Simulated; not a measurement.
# A B–B split interstitial in zincblende BP, 17 atoms, charge +3, part 2 of 2

PAW. The steps go on from the part before.

### 5 Changed settings: occupations Gaussian, dispersion D3(BJ)

The input, in.yaml:

```yaml
crystal:
  lattice:
    - [9.040378, 0.000000, 0.000000]
    - [0.000000, 4.520189, 0.000000]
    - [0.000000, 0.000000, 4.520189]
  atoms:
    - { symbol: B, position: [0.003409, 0.003993, 0.991374] }
    - { symbol: B, position: [0.497197, 0.997877, 0.004397] }
    - { symbol: B, position: [0.249933, 0.510111, 0.001973] }
    - { symbol: B, position: [0.753223, 0.496664, 0.004386] }
    - { symbol: B, position: [0.247935, 0.007484, 0.500460] }
    - { symbol: B, position: [0.749309, 0.001491, 0.500670] }
    - { symbol: B, position: [0.999602, 0.505177, 0.496710] }
    - { symbol: B, position: [0.426399, 0.349948, 0.499383] }
    - { symbol: B, position: [0.571039, 0.645290, 0.496610] }
    - { symbol: P, position: [0.126864, 0.250690, 0.246255] }
    - { symbol: P, position: [0.627312, 0.244024, 0.257207] }
    - { symbol: P, position: [0.374464, 0.746873, 0.251854] }
    - { symbol: P, position: [0.874543, 0.744625, 0.246788] }
    - { symbol: P, position: [0.375922, 0.254559, 0.750851] }
    - { symbol: P, position: [0.875480, 0.253500, 0.750294] }
    - { symbol: P, position: [0.125510, 0.753187, 0.753225] }
    - { symbol: P, position: [0.624310, 0.748912, 0.753153] }
kpoints:
  mp_grid: { grid: [2, 2, 2], shift: [0.5, 0.5, 0.5] }
hamiltonian:
  xc: pbesol
  dispersion: d3bj
total_charge: 3
scf:
  occupations: { method: gaussian, width: 0.01 }
  max_iter: 60
output:
  forces: true
  eigenvalues: true
  stress: true
```

Launch:

```sh
> dft run in.yaml --threads 8 --pin off --max-ram 13300MiB --runs-dir r --events-out ev --progress --plain
```

Output (excerpt; [...] marks lines left out):

```text
Pseudopotentials: kind: paw
Functional definition: PBEsol
[...]
Crystal: 17 atoms, lattice volume = 184.714 Å³
Basis set: ecut = 420 eV, 3639 PW (Γ), exchange–correlation on 128×64×64 points (8 copies of the dense FFT grid, shifted against one another)
Bands: 49, of which v1, the nominal top of the filled ones, is band 32 counted from 1 (31 counted from 0)
Symmetry: 1 space group operations
Space group: P1 (ITA 1), of the structure as read, at distance tolerance 5.7e-5 Å
k-points: 4 of 8 (time reversal used)
[...]
SCF iter   1: F=—  HF=-7315.758476 eV  |F-HF|=—  |Δ(HF+E_count)|=         —  Δρ=1.65e-2  dr2=1.01e0  ethr=1.77e-3  ⟨swp⟩=7.5  Hψ=1010  notcnv=0  defer=20
[...]
SCF iter   7: F=-7315.536077 eV  HF=-7315.536077 eV  |F-HF|=1.42e-9  |Δ(HF+E_count)|=   3.70e-8  Δρ=1.64e-6  dr2=5.52e-9  ethr=1.56e-10  ⟨swp⟩=10.5  Hψ=709  notcnv=0
[...]
SCF converged after 7 iterations
Free energy (F): -7315.536077 eV
[...]
E sigma→0 (E₀):  -7315.536077 eV
Fermi energy:    9.182650 eV
[...]
--- Forces (eV/Å), atoms counted from 1 ---
  atom   1  B     -0.57005794    -0.15115890     1.05833970
  atom   2  B      0.43428486     0.21340048    -0.04429625
  atom   3  B     -0.68478770    -0.84151897    -0.34266157
  atom   4  B      0.11527714     0.15561826    -0.38590727
  atom   5  B      0.15386624    -0.74197280    -1.44809493
  atom   6  B      0.88356821    -0.11750757    -1.02616038
  atom   7  B      0.38316084    -0.32429964    -0.04673121
  atom   8  B     15.25893677    14.25367818   -35.15839123
[...]
--- Stress (GPa, compression-positive) ---
       15.927788       9.030972      -0.552320
        9.030973      17.813292      -1.753308
       -0.552320      -1.753308      72.397119
  P = ⅓ Tr σ = 35.3794 GPa (353.794 kbar)
--- Band table (eV) ---
[...]
```

Wall time 1 s (8 threads of AMD EPYC 7R43, shared host); peak memory 0.51 GiB.

Change from the base: forces by 0.001 eV/Å rms; frontier spacing 0.42 eV (base 0.42). Total energies of different functionals, charges or dispersion terms don't compare.

### 6 Changed settings: smearing width 0.03 eV, dispersion D3(BJ) with three-body term

Edit in.yaml of step 5 so:

```diff
@@ -27,6 +27,6 @@
   xc: pbesol
-  dispersion: d3bj
+  dispersion: d3bjatm
 total_charge: 3
 scf:
-  occupations: { method: gaussian, width: 0.01 }
+  occupations: { method: fermi_dirac, width: 0.03 }
   max_iter: 60
```

Launch:

```sh
> dft run in.yaml --threads 8 --pin off --max-ram 13300MiB --runs-dir r --events-out ev --progress --plain
```

Output (excerpt; [...] marks lines left out):

```text
[... 2 set-up lines as earlier in the session ...]
[...]
Crystal: 17 atoms, lattice volume = 184.714 Å³
Basis set: ecut = 420 eV, 3639 PW (Γ), exchange–correlation on 128×64×64 points (8 copies of the dense FFT grid, shifted against one another)
Bands: 49, of which v1, the nominal top of the filled ones, is band 32 counted from 1 (31 counted from 0)
[... 2 set-up lines as earlier in the session ...]
k-points: 4 of 8 (time reversal used)
[...]
SCF iter   1: F=—  HF=-7315.379077 eV  |F-HF|=—  |Δ(HF+E_count)|=         —  Δρ=1.65e-2  dr2=1.01e0  ethr=1.77e-3  ⟨swp⟩=7.5  Hψ=1023  notcnv=0  defer=20
[...]
SCF iter   7: F=-7315.156798 eV  HF=-7315.156798 eV  |F-HF|=1.69e-9  |Δ(HF+E_count)|=   3.95e-8  Δρ=1.60e-6  dr2=5.12e-9  ethr=1.56e-10  ⟨swp⟩=10.5  Hψ=717  notcnv=0
[...]
SCF converged after 7 iterations
Free energy (F): -7315.156798 eV
[...]
E sigma→0 (E₀):  -7315.156637 eV
Entropy (-TS):   -0.000321 eV (-0.019 meV/atom)
Fermi energy:    9.183706 eV
[...]
--- Forces (eV/Å), atoms counted from 1 ---
  atom   1  B     -0.56987340    -0.15092925     1.05803465
  atom   2  B      0.43410496     0.21337117    -0.04417808
  atom   3  B     -0.68437082    -0.84157767    -0.34237424
  atom   4  B      0.11475075     0.15572372    -0.38580217
  atom   5  B      0.15415260    -0.74201570    -1.44783035
  atom   6  B      0.88321518    -0.11762765    -1.02588461
  atom   7  B      0.38328780    -0.32400895    -0.04684866
  atom   8  B     15.25890134    14.25318564   -35.15840101
[...]
--- Stress (GPa, compression-positive) ---
       16.580128       9.030987      -0.552190
        9.030987      18.466298      -1.753646
       -0.552191      -1.753646      73.048693
  P = ⅓ Tr σ = 36.0317 GPa (360.317 kbar)
--- Band table (eV) ---
[...]
```

Run time: 1.1 s. Hardware: 8 threads of AMD EPYC 7R43, shared host; peak memory 0.52 GiB.

Compared with the base run, forces by 0.001 eV/Å rms; frontier spacing 0.42 eV (base 0.42). Total energies of different functionals, charges or dispersion terms don't compare.

### 7 Run again with occupations fixed, density threshold 1e-05 eV

Edit in.yaml of step 6 so:

```diff
@@ -27,7 +27,7 @@
   xc: pbesol
-  dispersion: d3bjatm
 total_charge: 3
 scf:
-  occupations: { method: fermi_dirac, width: 0.03 }
+  occupations: { method: fixed }
   max_iter: 60
+  convergence: { dr2_threshold: 1e-05 }
 output:
```

Launch:

```sh
> dft run in.yaml --threads 8 --pin off --max-ram 13300MiB --runs-dir r --events-out ev --progress --plain
```

Output (excerpt; [...] marks lines left out):

```text
[... 2 set-up lines as earlier in the session ...]
[...]
Crystal: 17 atoms, lattice volume = 184.714 Å³
Basis set: ecut = 420 eV, 3639 PW (Γ), exchange–correlation on 128×64×64 points (8 copies of the dense FFT grid, shifted against one another)
Bands: 49, of which v1, the nominal top of the filled ones, is band 32 counted from 1 (31 counted from 0)
[... 2 set-up lines as earlier in the session ...]
k-points: 4 of 8 (time reversal used)
[...]
SCF iter   1: F=—  HF=-7311.379202 eV  |F-HF|=—  |Δ(HF+E_count)|=         —  Δρ=1.65e-2  dr2=1.01e0  ethr=1.77e-3  ⟨swp⟩=5.0  Hψ=770  notcnv=0  defer=58
[...]
SCF iter   7: F=-7311.156675 eV  HF=-7311.156675 eV  |F-HF|=5.99e-8  |Δ(HF+E_count)|=   5.32e-7  Δρ=1.63e-5  dr2=4.72e-7  ethr=1.56e-8  ⟨swp⟩=6.0  Hψ=663  notcnv=0
[...]
SCF converged after 7 iterations
Free energy (F): -7311.156675 eV
[...]
E sigma→0 (E₀):  -7311.156675 eV
Fermi energy:    8.975064 eV
[...]
--- Forces (eV/Å), atoms counted from 1 ---
  atom   1  B     -0.57064206    -0.15121243     1.05881168
  atom   2  B      0.43436659     0.21357396    -0.04422012
  atom   3  B     -0.68661597    -0.84214435    -0.34277096
  atom   4  B      0.11662290     0.15598574    -0.38597420
  atom   5  B      0.15264722    -0.74201284    -1.44807350
  atom   6  B      0.88488202    -0.11771149    -1.02612968
  atom   7  B      0.38314572    -0.32445788    -0.04658546
  atom   8  B     15.25878091    14.25393724   -35.15739355
[...]
--- Stress (GPa, compression-positive) ---
       19.766741       9.031559      -0.551388
        9.031562      21.657677      -1.753379
       -0.551391      -1.753379      76.238966
  P = ⅓ Tr σ = 39.2211 GPa (392.211 kbar)
--- Band table (eV) ---
[...]
```

Wall time 0.9 s (8 threads of AMD EPYC 7R43, shared host); peak memory 0.51 GiB.

Change from the base: energy 0.0 meV/atom; forces by 0.000 eV/Å rms; frontier spacing 0.42 eV (base 0.42).

### 8 Changed settings: density cutoff ratio 1, k points one point at (½, ½, ½)

Edit in.yaml of step 7 so:

```diff
@@ -24,3 +24,4 @@
 kpoints:
-  mp_grid: { grid: [2, 2, 2], shift: [0.5, 0.5, 0.5] }
+  mp_grid: { grid: [1, 1, 1], shift: [0.5, 0.5, 0.5] }
+basis: { ecutrho_ratio: 1 }
 hamiltonian:
@@ -29,5 +30,4 @@
 scf:
-  occupations: { method: fixed }
-  max_iter: 60
-  convergence: { dr2_threshold: 1e-05 }
+  occupations: { method: fermi_dirac, width: 0.01 }
+  max_iter: 90
 output:
@@ -36 +36,5 @@
   stress: true
+  write_density: true
+  write_potential: true
+  elf: true
+  volumetric_format: npy
```

Launch:

```sh
> dft run in.yaml --threads 8 --pin off --max-ram 13300MiB --runs-dir r --events-out ev --progress --plain
```

Output (excerpt; [...] marks lines left out):

```text
settings of this run that can trade accuracy for cost: basis.ecutrho_ratio < 4. Do not mix this run's numbers with those of runs without the same settings; the input reference describes each key
[... 2 set-up lines as earlier in the session ...]
[...]
Crystal: 17 atoms, lattice volume = 184.714 Å³
Basis set: ecut = 420 eV, 3639 PW (Γ), exchange–correlation on 96×48×48 points (8 copies of the dense FFT grid, shifted against one another)
Bands: 49, of which v1, the nominal top of the filled ones, is band 32 counted from 1 (31 counted from 0)
[... 2 set-up lines as earlier in the session ...]
k-points: 1
[...]
SCF iter   1: F=—  HF=-7304.924168 eV  |F-HF|=—  |Δ(HF+E_count)|=         —  Δρ=2.76e-2  dr2=2.46e0  ethr=1.77e-3  ⟨swp⟩=7.0  Hψ=238  notcnv=0  defer=5
[...]
Free energy (F): -7304.305703 eV
[...]
E sigma→0 (E₀):  -7304.305703 eV
Fermi energy:    9.296891 eV
[...]
--- Forces (eV/Å), atoms counted from 1 ---
  atom   1  B     -0.58165125    -0.23023328     0.81927444
  atom   2  B      0.48093052     0.20626006    -0.47469663
  atom   3  B     -1.28052243    -0.56307114    -0.19899613
  atom   4  B      0.68476938    -0.36220591    -0.28484828
  atom   5  B     -0.16331498    -1.03348176    -1.38922331
  atom   6  B      0.94325601    -0.16087996    -0.96497170
  atom   7  B      0.23216828    -0.37812389    -0.37776669
  atom   8  B     13.65975497    15.50551185   -34.85062071
[...]
--- Stress (GPa, compression-positive) ---
       35.244219       8.554342      -0.229591
        8.554343      20.772315      -1.642800
       -0.229593      -1.642799      77.175438
  P = ⅓ Tr σ = 44.3973 GPa (443.973 kbar)
--- Band table (eV) ---
[...]
settings of this run that can trade accuracy for cost: basis.ecutrho_ratio < 4. Do not mix this run's numbers with those of runs without the same settings; the input reference describes each key
```

Run time: 0.6 s. Hardware: 8 threads of AMD EPYC 7R43, shared host; peak memory 0.39 GiB.

Change from the base: energy +403.0 meV/atom; forces by 0.599 eV/Å rms; frontier spacing 0.78 eV (base 0.42). These settings are too loose to trust, converged or not.

### 9 Outcome

The summary covers parts 1 to 2.

| settings | status | cycles | time | energy from base (meV/atom) | forces from base (eV/Å rms) | filled to empty level on the mesh (eV) |
| --- | --- | --- | --- | --- | --- | --- |
| base | converged | 7 | 1.4 s (8 CPU threads) | 0 | 0 | 0.42 |
| functional RPBE | converged | 7 | 1 s (8 CPU threads) | - | 0.110 | 0.43 |
| mixing beta 0.1, 60 extra bands, density threshold 1e-09 eV | converged | 12 | 2.1 s (8 CPU threads) | 0.0 | 0.000 | 0.42 |
| occupations Gaussian, dispersion D3(BJ) | converged | 7 | 1 s (8 CPU threads) | - | 0.001 | 0.42 |
| smearing width 0.03 eV, dispersion D3(BJ) with three-body term | converged | 7 | 1.1 s (8 CPU threads) | - | 0.001 | 0.42 |
| occupations fixed, density threshold 1e-05 eV | converged | 7 | 0.9 s (8 CPU threads) | 0.0 | 0.000 | 0.42 |
| density cutoff ratio 1, k points one point at (½, ½, ½) | converged, settings too loose | 7 | 0.6 s (8 CPU threads) | +403.0 | 0.599 | 0.78 |

**What this shows.** Among these variants the forces move most with density cutoff ratio 1, k points one point at (½, ½, ½) (0.599 eV/Å rms).
